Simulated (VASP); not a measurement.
# EuO: convergence, relaxation of the cell

EuO, Fm-3m (no. 225), 2 atoms in the cell. PBE, DFT+U; PAW potentials Eu, O (PBE set). VASP 6.6.1. The cell is changed on purpose: volume scaled by 0.95.

Wanted: cell volume within 0.2 %; lattice lengths within 0.1 %; shortest distances from each atom, periodic images included within 0.005 Å.

What the run is for: cell.

Caution: several EDIFFG values stop at the same step here, so the series hardly tests them.

The series start from Plane-wave cutoff (eV): 600; k-point mesh: 6 × 6 × 6; Relaxation passes: 2; Ionic threshold (EDIFFG): -0.005; Precision mode (PREC): Accurate; Relaxation algorithm: IBRION=2 POTIM=0.5; Electronic threshold (eV): 1e-6. Each series keeps the choices made before it, and each single choice may use up half of a tolerance. Times cover all steps of a run.

## Plane-wave cutoff (eV)

| Plane-wave cutoff (eV) | Cell volume (Å³) | Lattice lengths, largest deviation against the largest value | Shortest distances from each atom, periodic images included, largest deviation (Å) | Time (s) |
|---|---|---|---|---|
| 400 | 33.51 | 1.3 % | 0.0329 | 75 |
| 460 | 34.49 | 0.31 % | 0.0081 | 90 |
| 520 | 34.86 | 0.04 % | 0.0010 | 111 |
| 600 | 34.75 | 0.065 % | 0.0017 | 89 |
| 700 | 34.76 | 0.055 % | 0.0014 | 76 |
| 840 (reference) | 34.82 | 0 % | 0.0000 | 113 |

Chosen: 840; the next looser run is off by more than half of the tolerance, so convergence isn't shown beyond this value.

## k-point mesh

| k-point mesh | Cell volume (Å³) | Lattice lengths, largest deviation against the largest value | Shortest distances from each atom, periodic images included, largest deviation (Å) |
|---|---|---|---|
| 3 × 3 × 3 | 35.04 | 0.21 % | 0.0055 |
| 4 × 4 × 4 | 34.91 | 0.083 % | 0.0022 |
| 5 × 5 × 5 | 34.87 | 0.05 % | 0.0013 |
| 6 × 6 × 6 | 34.82 | 0.0027 % | 0.0001 |
| 8 × 8 × 8 | 34.82 | 0.0055 % | 0.0001 |
| 9 × 9 × 9 (reference) | 34.82 | 0 % | 0.0000 |

Chosen: 6 × 6 × 6, the loosest value from which every tighter one stays within half of the tolerance.

## Relaxation passes

| Relaxation passes | Cell volume (Å³) | Lattice lengths, largest deviation against the largest value | Shortest distances from each atom, periodic images included, largest deviation (Å) |
|---|---|---|---|
| 1 | 34.82 | 0 % | 0.0000 |
| 2 | 34.82 | 0 % | 0.0000 |
| 3 (reference) | 34.82 | 0 % | 0.0000 |

Chosen: 1.

## Ionic threshold (EDIFFG)

| Ionic threshold (EDIFFG) | Cell volume (Å³) | Lattice lengths, largest deviation against the largest value | Shortest distances from each atom, periodic images included, largest deviation (Å) | Time (s) |
|---|---|---|---|---|
| -0.05 | 34.82 | 0.011 % | 0.0003 | 75 |
| -0.02 | 34.82 | 0.011 % | 0.0003 | 73 |
| -0.01 | 34.82 | 0.011 % | 0.0003 | 73 |
| -0.005 | 34.82 | 0.011 % | 0.0003 | 76 |
| -0.002 (reference) | 34.83 | 0 % | 0.0000 | 217 |

Chosen: -0.05.

The chosen run and the next tighter one took the same steps, so the threshold itself isn't tested here.

## Precision mode (PREC)

| Precision mode (PREC) | Cell volume (Å³) | Lattice lengths, largest deviation against the largest value | Shortest distances from each atom, periodic images included, largest deviation (Å) | Time (s) |
|---|---|---|---|---|
| Normal | 34.82 | 0.0014 % | 0.0000 | 43 |
| Accurate (reference) | 34.82 | 0 % | 0.0000 | 75 |

Chosen: Normal.

## Relaxation algorithm

| Relaxation algorithm | Cell volume (Å³) | Lattice lengths, largest deviation against the largest value | Shortest distances from each atom, periodic images included, largest deviation (Å) | Time (s) |
|---|---|---|---|---|
| IBRION=2 POTIM=0.5 | 34.82 | 0 % | 0.0000 | 43 |
| IBRION=2 POTIM=0.2 | 34.81 | 0.0027 % | 0.0001 | 50 |
| IBRION=1 POTIM=0.5 | 34.88 | 0.058 % | 0.0015 | 44 |
| IBRION=1 POTIM=0.2 | 34.84 | 0.025 % | 0.0007 | 42 |

Chosen: IBRION=2 POTIM=0.5; no other choice that stays within half of the tolerance saves 30 % of the time.

## Electronic threshold (eV)

| Electronic threshold (eV) | Cell volume (Å³) | Lattice lengths, largest deviation against the largest value | Shortest distances from each atom, periodic images included, largest deviation (Å) |
|---|---|---|---|
| 0.0001 | 35.47 | 0.62 % | 0.0160 |
| 1e-5 | 34.88 | 0.054 % | 0.0014 |
| 1e-6 | 34.82 | 0.0057 % | 0.0001 |
| 1e-7 (reference) | 34.82 | 0 % | 0.0000 |

Chosen: 1e-6.

## All choices together

| Input | Cell volume (Å³) | Lattice lengths, largest deviation against the largest value | Shortest distances from each atom, periodic images included, largest deviation (Å) |
|---|---|---|---|
| the program's defaults (naive) | 33.33 | 1.4 % | 0.0372 |
| chosen settings | 34.82 | 0.0098 % | 0.0003 |
| reference settings throughout | 34.81 | 0 % | 0.0000 |

The chosen settings stay within the tolerance of the reference run, but the reference itself isn't shown to be converged in: Plane-wave cutoff (eV).

Values of the reference run: Lattice lengths: 3.665, 3.665, 3.665 Å; Shortest distances from each atom, periodic images included: 2.591, 2.591, 2.591, 2.591, 2.591, 2.591, 2.591, 2.591 Å.

## The input

INCAR.step1:
```
GGA = PE ; ISPIN = 2
MAGMOM = 7 0 ; LORBIT = 11
LDAU = True ; LDAUTYPE = 2
LDAUL = 3 -1 ; LDAUU = 7 0
LDAUJ = 0 0 ; ISMEAR = 0
SIGMA = 0.03 ; LWAVE = False
LCHARG = False ; NSW = 80
PREC = Normal ; LASPH = True
LREAL = False ; ALGO = Normal
EDIFF = 1E-6 ; NELM = 200
GGA_COMPAT = False ; IBRION = 2
ISIF = 3 ; EDIFFG = -0.05
NELMIN = 4 ; ENCUT = 840
EFERMI = MIDGAP ; LMAXMIX = 6
KPAR = 2 ; POTIM = 0.5
```

INCAR.step2, as INCAR.step1 but for:
```
- NSW = 80
- IBRION = 2
- ISIF = 3
- EDIFFG = -0.05
- NELMIN = 4
- POTIM = 0.5
+ ISIF = 2
```

KPOINTS:
```
Automatic mesh
0
Gamma
  6 6 6
  0 0 0
```

POSCAR.step1:
```
EuO
1.0
    0.0000000000      2.5283492041      2.5283492041
    2.5283492041      0.0000000000      2.5283492041
    2.5283492041      2.5283492041      0.0000000000
Eu O
1 1
Direct
    0.0000000000      0.0000000000      0.0000000000
    0.5000000000      0.5000000000      0.5000000000
```

Commands (each step's output is kept before the next begins):
```
cat potpaw_PBE.64/Eu/POTCAR potpaw_PBE.64/O/POTCAR > POTCAR
cp INCAR.step1 INCAR
cp POSCAR.step1 POSCAR
mpirun -np 2 vasp_std > vasp.out
cp CONTCAR POSCAR
cp INCAR.step2 INCAR
mpirun -np 2 vasp_std > vasp.out
```

The chosen input took VASP 6.6.1 43 s on 2 cores (AMD EPYC 9R45 (Zen 5)), a shared host.

## An input that fails: too few ionic steps

It ends without the result that was asked for.

Changes against the starting input:
```
(steps 1 and 2)
- NSW = 80
- NELM = 200
+ NSW = 2
+ NELM = 91
```
